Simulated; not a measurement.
Theory: DFT PBE, scalar-relativistic, plane waves, PAW. Settings: cutoff 420 eV, Γ-centred meshes spaced at most about 0.3 Å⁻¹, and about 0.25 Å⁻¹ or finer for metals (2π included), Gaussian smearing. No spin polarisation.

These are static total energies at zero pressure.

Question: Order these relaxed structures of InS4 by energy, lowest first, with the energy over the lowest of them.
A. Space group Pm-3m (No. 221), cubic, a = 4.639 Å. In has 12 S at 3.28 Å and 8 S at 4.02 Å; around S on a site of symmetry 4/mmm lie 2 S at 2.32 Å, 4 In at 3.28 Å and 8 S at 3.28 Å; S on a site of symmetry m-3m has 6 S at 2.32 Å.
B. Space group I-43m (No. 217), cubic, a = 6.138 Å. In is surrounded by 4 S at 2.56 Å and 4 S at 2.75 Å; S is surrounded by 1 In at 2.56 Å, 1 In at 2.75 Å and 6 S at 3.07 Å.
C. Space group I4/m (No. 87), tetragonal, a = 7.604 Å, c = 4.214 Å. Around In lie 4 S at 2.61 Å; S has 2 S at 2.29 Å and 1 In at 2.61 Å.
D. Space group P-43m (No. 215), cubic, a = 4.785 Å. In has 4 S at 2.54 Å; S has 1 In at 2.54 Å and 3 S at 2.62 Å.
E. Space group F-43m (No. 216), cubic, a = 9.499 Å. Around In lie 4 S at 2.50 Å; S has 1 In at 2.50 Å and 3 S at 2.63 Å.

Answer: C (0 meV/atom), A (240 meV/atom), B (533 meV/atom), D (587 meV/atom), E (658 meV/atom). Counting S atoms around In (those within 1.25 times the shortest such distance or 1.15 times the sum of covalent radii; a plus sign parts nearer from farther groups; the shortest distance is added where it exceeds 1.18 times the sum of covalent radii): C has In 4; A has In 12+8 from 3.3 Å; B has In 8; D has In 4; E has In 4. C holds S–S chains (shortest 2.29 Å); A holds S–S bonds in all directions (shortest 2.32 Å) (bonds between like non-metal atoms; other contacts aren't counted). All come from invented guesses. Even the lowest of the cells shown lies +0.15 eV/atom against the elements.

In I4/m, Pm-3m, I-43m, P-43m, F-43m an odd number of electrons in the primitive cell allows no gap without spin; a larger cell or a magnetic state could open one. Cells relaxed within their symmetry can be saddle points. Some structure types and database cells were kept out of the candidates from the start, so a known form may be missing.
